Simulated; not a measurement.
This guess for Sn2Ge3 is about to be relaxed.

```cif
data_structure
_symmetry_space_group_name_H-M 'P 1'
_symmetry_Int_Tables_number 1
_cell_length_a 4.6900
_cell_length_b 4.6900
_cell_length_c 5.7000
_cell_angle_alpha 90.000
_cell_angle_beta 90.000
_cell_angle_gamma 120.000
_cell_volume 108.58
loop_
_atom_site_label
_atom_site_type_symbol
_atom_site_fract_x
_atom_site_fract_y
_atom_site_fract_z
_atom_site_occupancy
Sn1 Sn 0.33333 0.66667 0.14900 1
Sn2 Sn 0.66667 0.33333 0.85100 1
Ge1 Ge 0.00000 0.00000 0.00000 1
Ge2 Ge 0.66667 0.33333 0.35200 1
Ge3 Ge 0.33333 0.66667 0.64800 1
```

Theory: DFT PBE, scalar-relativistic, plane waves, PAW. Cutoff 420 eV, Gaussian smearing, Γ-centred meshes. Cell and atoms relax first on a coarse mesh, the cell is then made exact in the group found at 0.06 to 0.08 Å, and last on a converged mesh; the steps can't lower the symmetry of their start. No spin polarisation.

A guess keeps its type if space group and coordination stay and the shape of the cell changes little (axis ratios within about 15 %, angles within 6°); the volume may change.

Task: Does it keep its structure type, or change into something else?

Result: It doesn't keep its type. The symmetry stays P-3m1 (No. 164). The volume per atom grows by 8.5 %, from 21.7 to 23.6 Å³. The shortest distance goes from 2.84 Å (Sn–Ge) to 2.69 Å (Ge–Ge). The ratio c/a of the conventional cell changes by a factor of 1.99. Counting neighbours within 15 % of an atom's shortest distance, the start has Ge 6/8, Sn 11 and the end Ge 6, Sn 6. In detail, at the end Sn has 3 Ge at 2.94 Å and 3 Sn at 3.21 Å; around Ge on a site of symmetry -3m lie 6 Ge at 2.69 Å; Ge on a site of symmetry 3m has 3 Ge at 2.69 Å and 3 Sn at 2.94 Å.

Space group P-3m1 (No. 164). a = 3.834 Å, b = 3.834 Å, c = 9.259 Å, α = 90.00°, β = 90.00°, γ = 120.00°
```
atom  site  symmetry       x       y       z
  Sn    2d       3m. 0.3333  0.6667  0.3745
  Ge    1a      -3m. 0.0000  0.0000  0.0000
  Ge    2d       3m. 0.6667  0.3333  0.1653
```

The last run used a 12×12×6 mesh (in the run's order of axes) for its 5-atom cell and Gaussian smearing of 0.10 eV. Symmetry constrained the relaxation, so the result can be a saddle point. Another cell of the same search, in R-3m, lies 34 meV/atom lower, so this cell isn't the stable form at this level.

In counts of neighbours, a slash parts the counts of unlike sites.

Cost: 4 of the runs behind this (PBE cell relaxation; inputs of 5 atoms) took 23 s to 7.2 min of wall time each, on one thread of Intel Xeon 6975P-C (Granite Rapids). Launch command: `dft run input.yaml --threads 1 --pin off --max-ram 2560MiB --backend cpu --events-out ev --progress --plain --runs-dir out`. The hosts were shared with other jobs. The program was a development build.
